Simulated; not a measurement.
Ge, A15: geometry optimisation

All numbers below come from DFT, BLYP, plane waves (420 eV) with PAW, scalar-relativistic. The PAW files were generated under PBE, with cores re-solved for the functional.

k-point mesh 5×5×5, Fermi-Dirac smearing 0.1 eV, no spin polarisation. Cell and atoms relax.

Starting structure:

```yaml
crystal:
  lattice:
    - [5.3590374343, 0.0, 0.0]
    - [0.0, 5.3590374343, 0.0]
    - [0.0, 0.0, 5.3590374343]
  atoms:
    - { symbol: Ge, position: [0.0, 0.0, 0.0] }
    - { symbol: Ge, position: [0.5, 0.5, 0.5] }
    - { symbol: Ge, position: [0.25, 0.0, 0.5] }
    - { symbol: Ge, position: [0.75, 0.0, 0.5] }
    - { symbol: Ge, position: [0.5, 0.25, 0.0] }
    - { symbol: Ge, position: [0.5, 0.75, 0.0] }
    - { symbol: Ge, position: [0.0, 0.5, 0.25] }
    - { symbol: Ge, position: [0.0, 0.5, 0.75] }
hamiltonian:
  xc: blyp
  pseudopotentials:
    kind: paw
    paw:
      Ge: "pseudopotentials/Ge.paw"
basis:
  ecutwfc: 420
  fft_grid_basis: typed
kpoints:
  mp_grid: { grid: [5, 5, 5], shift: [0, 0, 0] }
magnetization:
  spin_polarized: false
scf:
  occupations: { method: fermi_dirac, width: 0.1 }
relax:
  max_steps: 60
  f_tol: 0.01
  cell: {}
```

**Question.** The pressure at the start is 8.9 GPa. By how much does the volume change?

**Answer.** From 19.24 to 22.09 Å³ per atom, 14.8 %. The final cell has a = 5.612 Å.

**Question.** How much energy does the relaxation gain?

**Answer.** 69.9 meV per atom.

Path of the relaxation (the plane waves are chosen anew near the end, which can shift the energy a little):

```csv
step,E − E(final) (meV/atom),V (Å³/atom),P (GPa),max force (eV/Å)
0,69.92,19.238,8.86,0.000
1,1.01,22.191,-0.29,0.000
2,0.88,22.086,-0.05,0.000
3,0.87,22.062,0.00,0.000
4,0.01,22.062,0.07,0.000
5,0.01,22.094,0.00,0.000
6,0.00,22.094,0.00,0.000
```

Run time: the BLYP relaxation behind this (8 atoms in its input) needed 11 s of wall time on 4 threads of Arm Neoverse V2, with a peak memory of 0.6 GiB. Launch command: `dft run input.yaml --threads 4 --pin off --max-ram 8192MiB --backend cpu --events-out ev --progress --plain --runs-dir out`. The host was shared, and the program was a development build.
